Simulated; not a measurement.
Two states of NiH2O2

```
Ni O H
1.0
     1.50076    2.59939    0.00000
    -6.00304    0.00000    0.00000
     0.00000    0.00000    4.54565
Ni O H
2 4 4
Direct
  0.00000 0.00000 0.00000
  0.00000 0.50000 0.00000
  0.66667 0.16667 0.22030
  0.66667 0.66667 0.22030
  0.33333 0.33333 0.77970
  0.33333 0.83333 0.77970
  0.66667 0.16667 0.41300
  0.66667 0.66667 0.41300
  0.33333 0.33333 0.58700
  0.33333 0.83333 0.58700
```

The numbers come from plane-wave PAW DFT: r2SCAN, 500 eV, 8×4×4 Γ-centred k points, fermi-dirac occupations (width 0.1 eV). Nothing was relaxed.

State A: Ni1 up, Ni2 up (collinear spin). State B: Ni1 down, Ni2 up (collinear spin).

Compare the two self-consistent states.

State A is lower by 2.2 meV an atom at zero smearing.

```
state  free energy (meV/atom)  largest moment in a small sphere (μB)  net moment (μB/cell)  gap on mesh (eV)  pressure (GPa)  largest force (eV/Å)
    A                     0.0                                   1.66                  4.00              2.73            28.0                  5.80
    B                     2.2                                   1.66                  0.00              2.68            28.2                  5.81
```

Origin: a known structure type with other elements, at an estimated volume, so it need not be a known compound. Caveats: atoms or cell far from equilibrium; gaps of Fe, Co and Ni magnets come out low on these datasets.

Time and hardware: of two timed runs behind this (inputs of 10 atoms), the shorter took 2.1 min of wall time and the longer 2.3 min, on 2 threads (processor not recorded). The program was a development build.
